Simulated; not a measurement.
Here is a calculation.

The input input.yaml:

```yaml
crystal:
  lattice:
    - [3.66317621, 0.0, 0.0]
    - [0.0, 3.66317621, 0.0]
    - [0.0, 0.0, 3.66317621]
  atoms:
    - { symbol: Sn, position: [0.0, 0.0, 0.0] }
    - { symbol: S, position: [0.5, 0.5, 0.5] }
hamiltonian:
  xc: { exchange: pbe, correlation: pbe, exx: { coeff: 0.2, omega: 0.2 } }
  pseudopotentials: { kind: paw }
kpoints:
  mp_grid: { grid: [4, 4, 4] }
scf:
  occupations: { method: fermi_dirac, width: 0.05 }
output:
  forces: true
  stress: true
  eigenvalues: true
```

Potentials or basis: built-in PAW.

Run with:

```bash
$ dft run input.yaml --threads 2 --pin off --max-ram 5632MiB --backend cpu --events-out ev --progress --plain --runs-dir out
```

Problem. Predict the pressure.

Solution. -5.8 GPa.

Problem. What does it give for the band gap on the k mesh?

Solution. None (metal or under the smearing width).

Caveat: the k mesh is coarse (spacing up to 0.43 Å⁻¹), so the values aren't converged, least of all with exact exchange; the PAW data sets come from PBE, with cores solved anew for the run's functional, which leaves a small shift of forces and pressure; the thresholds are loose for stress.

Run time: a run of the calculation behind this (2 atoms in its input) took 16 s of wall time on 2 threads of Intel Xeon Platinum 8259CL (Skylake/Cascade Lake), with a peak memory of 0.74 GiB. The host was shared, and the program was a development build.
